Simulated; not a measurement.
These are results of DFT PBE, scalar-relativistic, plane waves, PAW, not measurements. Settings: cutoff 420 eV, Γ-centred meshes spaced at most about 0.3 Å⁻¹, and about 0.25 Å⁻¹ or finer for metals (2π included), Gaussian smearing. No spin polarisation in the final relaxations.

These are static total energies at zero pressure.

Compare these two cells of SrAgI3, each relaxed at this level.

A.

```
CELL_PARAMETERS angstrom
5.80891 0.00000 0.00000
0.00000 5.80891 0.00000
0.00000 0.00000 5.80891
ATOMIC_POSITIONS crystal
Sr 0.00000 0.00000 0.00000
Ag 0.50000 0.50000 0.50000
I 0.50000 0.50000 0.00000
I 0.00000 0.50000 0.50000
I 0.50000 0.00000 0.50000
```

B.

```
CELL_PARAMETERS angstrom
6.98514 0.00000 0.00000
-3.49257 6.04931 0.00000
0.00000 0.00000 6.37884
ATOMIC_POSITIONS crystal
Sr 0.00000 0.00000 0.50000
Ag 0.00000 0.00000 0.00000
I 0.50000 0.00000 0.50000
I 0.00000 0.50000 0.50000
I 0.50000 0.50000 0.50000
```

Question: Which is lower in energy, and by how much?

Answer: A is lower, by 0.54 eV/atom. A has the cubic perovskite type, space group Pm-3m (No. 221), 39.2 Å³/atom and no gap on its mesh; B has space group P6/mmm (No. 191), 53.9 Å³/atom and no gap. Counting I atoms around Ag and Sr (those within 1.25 times the shortest such distance or 1.15 times the sum of covalent radii, 1.27 where that leaves under three; the shortest distance is added where it exceeds 1.18 times the sum of covalent radii), A has Sr 12 from 4.1 Å, Ag 6 and B has Sr 6, Ag 12 from 4.7 Å. The denser one is the lower, and pressure would at first widen the difference. Both come from invented guesses. A third cell relaxed alike, in Cm, lies 251 meV/atom below the lower of the two.

These runs have no spin–orbit coupling, which can matter for I. The zero gap of Pm-3m may come from the functional, which often closes small gaps. A magnetic state wasn't ruled out in cells without spin, among them P6/mmm. Cells relaxed within their symmetry can be saddle points.

Timing: 3 of the runs behind this (PBE cell relaxation; inputs of 5 atoms) took 54 s to 2.1 min of wall time each, on one thread of Intel Xeon Platinum 8259CL (Skylake/Cascade Lake). Launch command: `dft run input.yaml --threads 1 --pin off --max-ram 2560MiB --backend cpu --events-out ev --progress --plain --runs-dir out`. The hosts were shared, so the times are rough. The program was a development build.
